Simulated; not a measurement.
An O vacancy in monoclinic HfO2, 95 atoms, charge +1 (first site at 0.464, 0.419, 0.580 in fractions of the cell)

All numbers come from an electronic-structure code (PAW, plane waves, no spin–orbit coupling) at the single k point (¼, ¼, ¼) without its symmetry partners. The atoms were relaxed with PBEsol in a fixed cell; other functionals are single points on those atoms unless said otherwise. The valence top and gap of the host come from its small cell on a dense mesh, with the band extrema sought between the mesh points, lined up by the mean potential, PBEsol gap 3.97 eV, HSE06 gap 5.67 eV, r²SCAN gap 4.58 eV. The charge correction uses an assumed dielectric constant of 18.

Cell: a = 10.192 Å, b = 10.353 Å, c = 10.541 Å, α = 90.00°, β = 99.61°, γ = 90.00°.

Nearest atoms after relaxation, from the placed atom (for vacancies from the middle of the vacant sites): Hf at 2.14 Å, Hf at 2.14 Å, Hf at 2.21 Å, O at 2.37 Å, O at 2.49 Å, O at 2.65 Å, O at 2.73 Å, O at 2.74 Å.

Chemical potentials μ are those of reference phases of the elements at zero temperature by the same functional (the usual solids, diamond for C, grey Sn, and the molecules H2, N2, O2, F2, Cl2, Br2 and S8).

```
functional  E(defect) − E(host) − Σ nμ + q·E_VBM (eV)  monopole (eV)  alignment (eV)  formation energy at E_F = VBM (eV)  moment (μB)             wall time, shared host
    PBEsol                                       3.48           0.11           -0.07                                3.52          1.0  18 s on NVIDIA GB300 (relaxation)
     HSE06                                       2.42           0.11           -0.07                                2.46          1.0              3 min on NVIDIA GB300
    r²SCAN                                       3.43           0.11           -0.07                                3.47          1.0               18 s on NVIDIA GB300
```

HSE06 one-electron levels near the gap (the ten most localised at most), from the host's valence top, not corrected for the charge's images:

```csv
level (eV),spin,filling,atoms sharing it,element of the atom with most weight
-0.20,up,1.00,17.5,O
-0.19,down,1.00,17.7,O
-0.10,up,1.00,20.1,O
-0.10,down,1.00,20.2,O
2.97,up,1.00,8.3,Hf
5.09,down,0.00,9.1,Hf
5.85,up,0.00,43.7,spread
5.90,down,0.00,54.7,spread
5.95,up,0.00,61.1,spread
5.96,down,0.00,60.2,spread
```

r²SCAN one-electron levels near the gap (the ten most localised at most), from the host's valence top, not corrected for the charge's images:

| level (eV) | spin | filling | atoms sharing it | element of the atom with most weight |
| --- | --- | --- | --- | --- |
| -0.19 | up | 1.00 | 17.6 | O |
| -0.18 | down | 1.00 | 17.7 | O |
| -0.10 | up | 1.00 | 20.2 | O |
| -0.10 | down | 1.00 | 20.3 | O |
| 2.52 | up | 1.00 | 8.4 | Hf |
| 4.05 | down | 0.00 | 9.1 | Hf |
| 4.75 | up | 0.00 | 47.0 | spread |
| 4.78 | down | 0.00 | 55.9 | spread |
| 4.83 | up | 0.00 | 59.9 | spread |
| 4.84 | down | 0.00 | 61.0 | spread |

All elements are taken at their own reference at once; growth conditions shift these energies, within the limits that competing phases set.

One k point and a cell of this size can leave errors of several tenths of an eV in such numbers.
